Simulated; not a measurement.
InGa3N4, ordered on the zincblende lattice (I-42m) with 8 atoms a cell: a relaxation of cell and atoms in a plane-wave code (PBE). It starts from a guessed cell.

```yaml
crystal:
  lattice:
    - [-2.1577022935, 2.1577022935, 4.3154045871]
    - [2.1577022935, -2.1577022935, 4.3154045871]
    - [2.1577022935, 2.1577022935, -4.3154045871]
  atoms:
    - { symbol: Ga, position: [0.75, 0.25, 0.5] }
    - { symbol: "N", position: [0.125, 0.625, 0.0] }
    - { symbol: Ga, position: [0.5, 0.5, 0.0] }
    - { symbol: "N", position: [0.875, 0.875, 0.5] }
    - { symbol: Ga, position: [0.25, 0.75, 0.5] }
    - { symbol: "N", position: [0.625, 0.125, 0.0] }
    - { symbol: In, position: [0.0, 0.0, 0.0] }
    - { symbol: "N", position: [0.375, 0.375, 0.5] }
kpoints:
  mp_grid: { grid: [8, 8, 8] }
hamiltonian:
  xc: pbe
scf:
  occupations: { method: fermi_dirac, width: 0.02 }
relax:
  f_tol: 0.005
  cell: {}
```

In the abridged output below, numbers in square brackets stand for lines, or ends of lines, that were taken out.
```
Pseudopotential: Ga, paw, valence charge 13, recommended cutoff 420 eV (normal)
Pseudopotential: N, paw, valence charge 5, recommended cutoff 420 eV (normal)
Pseudopotential: In, paw, valence charge 13, recommended cutoff 420 eV (normal)
Functional definition: PBE
Crystal: 8 atoms, lattice volume = 80.365 Å³
[1]
Bands: 44, of which v1, the nominal top of the filled ones, is band 36 counted from 1 (35 counted from 0)
Symmetry: 8 space group operations
Space group: I-42m (ITA 121)
k-points: 59 of 512 (time reversal used)
relax step 1: F+E_penalty+E_count = -18480.38345136 eV  max|allowed force component| = 3.081e0 eV/Å  Δτ_max = 0.0000 Å  P = +69.110 GPa  Ω = 80.365 Å³
--- Relaxed structure (7 steps of the walk, 7 accepted, 2 SCFs on fresh bases) ---
[2]
```

Problem. Fill in the blanks. They hold the relaxed structure, cutoff and plane waves at Γ.

Solution.
```
[1]
Basis set: ecut = 420 eV, 1591 PW (Γ)
[2]
  F+E_penalty+E_count = -18485.10851823 eV   max|allowed force component| = 5.842e-4 eV/Å
  cell:  # Å, volume = 101.8576 Å³
    - [-2.339391, 2.339391, 4.652944]
    - [2.339391, -2.339391, 4.652944]
    - [2.339391, 2.339391, -4.652944]
  atoms:
    - { symbol: Ga, position: [0.750000, 0.250000, 0.500000] }
    - { symbol: N, position: [0.135199, 0.600251, 0.000000] }
    - { symbol: Ga, position: [0.500000, 0.500000, 0.000000] }
    - { symbol: N, position: [0.864801, 0.864801, 0.465052] }
    - { symbol: Ga, position: [0.250000, 0.750000, 0.500000] }
    - { symbol: N, position: [0.600251, 0.135199, 0.000000] }
    - { symbol: In, position: [0.000000, 0.000000, 0.000000] }
    - { symbol: N, position: [0.399749, 0.399749, 0.534948] }
```
Only the leading digits can be foreseen; the rest is this run's record.

In 7 steps the volume changed by +26.7 %; between the first SCF and the last, each on a basis chosen for its cell, the energy fell by 591 meV an atom. Final cell: space group I-42m (No. 121), tetragonal; a = 4.679 Å, c = 9.306 Å in the conventional setting, 12.73 Å³ an atom. Around Ga lie 4 N at 1.99 Å; around N lie 3 Ga at 1.97–1.99 Å and 1 In at 2.16 Å; around Ga lie 4 N at 1.97 Å; around In lie 4 N at 2.16 Å.

Command: `dft run input.yaml --threads 4 --pin off --max-ram 6451MiB --backend cpu --events-out ev --progress --plain --runs-dir out`. It took 62 s on 4 threads of Arm Neoverse V1 (shared host), load about 0.8 per core; peak host memory 0.55 GiB.

The cell comes from a prototype generator: it can be a known phase or a hypothetical one. Spin polarisation is off.
